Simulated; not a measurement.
# From a trial cell to the properties of antiNiAs-structured HfAs

The computed numbers are results of PBE, scalar-relativistic (no spin polarisation) in a plane-wave PAW code at 420 eV, Γ-centred 10×10×6 mesh, 0.05 eV Gaussian smearing; PAW files: the program's generated set soft_2.

This is a trial structure made by placing the elements on a prototype's sites, so it needn't be the stable form.

The start:

```xyz
4
Lattice="4.0632 0.0000 0.0000 -2.0316 3.5188 0.0000 0.0000 0.0000 5.6631" Properties=species:S:1:pos:R:3 pbc="T T T"
Hf    0.0000    2.3459    1.4158
Hf    2.0316    1.1729    4.2473
As    0.0000    0.0000    0.0000
As    0.0000    0.0000    2.8315
```

The runs in order:

| run | level | k-mesh | kind | V (Å³/atom) | P (GPa) | E − E(final) (meV/atom) | gap on the mesh (eV) |
| --- | --- | --- | --- | --- | --- | --- | --- |
| 1 | PBE | 10×10×6 | cell and atoms relaxed | 20.10 | 0.0 | 0.0 | metal |

The cell is relaxed to zero pressure at this level.

The final structure (symmetry read at 0.01 Å). Symmetry: P6_3/mmc, No. 194, hexagonal system. Conventional cell: a = 3.707 Å, b = 3.707 Å, c = 6.754 Å, α = 90.00°, β = 90.00°, γ = 120.00°. Around Hf (site symmetry -6m2) lie 6 As at 2.73 Å. As (site symmetry -3m) has 6 Hf at 2.73 Å as nearest neighbours. (Shells end 15 % past the nearest neighbour.)

```csv
atom,site,symmetry,x,y,z
Hf,2c,-6m2,0.3333,0.6667,0.2500
As,2a,-3m.,0.0000,0.0000,0.0000
```

At the final geometry the gap, band path included, is zero (metallic). The equation of state gives B0 = 121 GPa and B0′ = 4.2. Against the elements' standard states, run alike and uncorrected, the formation energy is -0.81 eV/atom. The runs in the table took roughly 2.8 core-minutes.

**What lies behind the numbers.**

A formal count (Hf⁴⁺, As³⁻) leaves 1 electron a formula unit beyond the anions' closed shells. It goes into the bands above the anion p states, which fits the metal found.

These numbers lack spin–orbit coupling.

Hardware for the timed run behind this: 2 threads of Arm Neoverse V1. The host was shared, and the program was a development build.
